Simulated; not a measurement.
Theory: DFT PBE, scalar-relativistic, plane waves, PAW. All cells share a 420 eV cutoff and Γ-centred k meshes spaced about 0.3 Å⁻¹ or finer (0.25 for metals, 2π included). Collinear spin where magnetic atoms keep a moment.

A search for NiGe₂O₅ relaxed 17 candidates briefly (structure types from databases with the species swapped and random cells on Wyckoff sites, of up to 8 atoms; 6 more gave no result) and refined the best few.

Energies over the elements count from the elements' standard structures at the same level (O₂ as a molecule), with no fitted energy shifts.

**Question.** What did the search find?

**Answer.** Space group R-3m (No. 166), trigonal, a = 3.014 Å, c = 38.278 Å. Ni is surrounded by 6 O at 1.94 Å; Ge is surrounded by 3 O at 1.97 Å and 3 O at 2.28 Å; around O on a site of symmetry -3m lie 6 Ge at 2.28 Å; O on a site of symmetry 3m has 3 Ni at 1.94 Å; around O on a second site of symmetry 3m lie 3 Ge at 1.97 Å. It came from a cell built on the sites of a database cell of K5CuSb2 (R-3m). The next of the refined candidates lies 224 meV/atom higher. Its energy over the elements is −0.78 eV/atom, and it has no gap on the mesh, with no moments. Its phonons weren't computed.

```cif
data_structure
_symmetry_space_group_name_H-M 'R-3m:H'
_symmetry_Int_Tables_number 166
_cell_length_a 3.0145
_cell_length_b 3.0145
_cell_length_c 38.2777
_cell_angle_alpha 90.000
_cell_angle_beta 90.000
_cell_angle_gamma 120.000
_cell_volume 301.23
loop_
_atom_site_label
_atom_site_type_symbol
_atom_site_symmetry_multiplicity
_atom_site_Wyckoff_symbol
_atom_site_fract_x
_atom_site_fract_y
_atom_site_fract_z
_atom_site_occupancy
Ni1 Ni 3 a 0.00000 0.00000 0.00000 1
Ge1 Ge 6 c 0.33333 0.66667 0.79478 1
O1 O 3 b 0.66667 0.33333 0.83333 1
O2 O 6 c 0.66667 0.33333 0.68935 1
O3 O 6 c 0.33333 0.66667 0.89578 1
```

It is the lowest that this search found, not a proven ground state; larger cells weren't tried, and a mixture of other phases may lie lower. Weakly bound directions are ill-defined at this level, which has no dispersion term. No Hubbard U is applied to the open shell of Ni. Spin polarisation was left out, though Ni can carry moments; a magnetic state may lie lower. In such compounds a missing gap is often an artefact of a semilocal functional without U, since the open shell pins the Fermi level. The runs of the search kept here took about 220 CPU minutes on Arm Neoverse V2, a shared host. Some candidate types were left out of the draw beforehand, so a known form may be missing.
